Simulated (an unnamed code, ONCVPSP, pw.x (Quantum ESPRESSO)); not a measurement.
**Equation-of-state test of one ONCV potential (tungsten)**

```
Element                 : W (Z = 74)
Generator               : ONCVPSP 4.0.1.1 (patched build)
Type                    : optimised norm-conserving Vanderbilt (ONCV)
Functional              : PBE
Relativity              : scalar-relativistic
Frozen core             : [Kr] 4d10 4f14
Valence charge          : 14
Reference configuration : 5s2 5p6 5d4 6s1.5 (charge +0.5)
Partial waves           : 5s+6s: rc 1.60 bohr, ncon 3, nbas 6, qcut 7.1 1/bohr, 2 projectors; 5p: rc 2.05 bohr, ncon 3, nbas 7, qcut 7 1/bohr, 2 projectors, debl 3.5 Ha; 5d: rc 2.85 bohr, ncon 4, nbas 9, qcut 5.3 1/bohr, 3 projectors, debl 1.8 Ha
Local potential         : polynomial inside 1.00 bohr (lpopt 5, dvloc0 3 Ha)
Core correction         : none
```

Atomic tests: cutoffs needed: 19 Ha and 22 Ha (the cutoffs (Ha) at which the residual kinetic energy of the hardest occupied pseudo-wave falls to 1 and 0.1 mHa per electron); ghost test: no bound ghost flagged; GHOST(+) flagged for s at 57.5 eV; largest excitation error: -395 meV (all-electron minus pseudo) for 5s1 5p6 5d4 6s2, out of 4 test configurations.

Crystal test: bcc W in pw.x 7.5, no spin, 14³ k-points, Fermi–Dirac smearing 0.01 Ry, cutoffs 55/220 Ry. The reference is all-electron LAPW (unnamed code) with the same functional, mesh and smearing; V0 and B0 come from Birch–Murnaghan fits to the pressures at five volumes. Errors are pseudo minus all-electron; Δ is the rms difference of the E(V) curves that follow from these fits, minima aligned, over ±6 % about the mean V0. Mesh and smearing are coarse, so the numbers serve the comparison and aren't converged zero-temperature values; the lattice is a test structure that the element need not adopt.

```
V (Å³/atom)  P all-electron (GPa)  P pseudo (GPa)
     15.323                 17.51           11.52
     15.727                  8.35            3.05
     16.130                  0.30           -4.43
     16.533                 -6.79          -11.01
     16.936                -13.02          -16.81
```

All-electron: a0 = 3.184 Å (V0 = 16.15 Å³/atom), B0 = 300.6 GPa.

Pseudopotential: mean pressure error (GPa): -4.81; a0 (Å): 3.167; a0 error (%): -0.54; B0 error (%): -0.8; Δ (meV/atom): 17.3. The largest radius (2.85 bohr) exceeds half the bond length (2.60 bohr), so the spheres overlap, which is one possible source of error among others. This is a poor potential for the solid.

Question: At the middle volume, how do free energy and pressure move when the wave cutoff is lowered (ecutrho kept at four times it)?

Answer:

```csv
cutoff (Ry),shift of F (meV/atom),shift of P (GPa)
25,+1395.3,-45.21
33,+246.3,-12.50
44,+10.3,-0.92
```

The run at the middle volume (104 k-points, 8 iterations) took about 21 s on one core of a shared host (Neoverse-N1, 64 threads, 124 GiB, load 52).
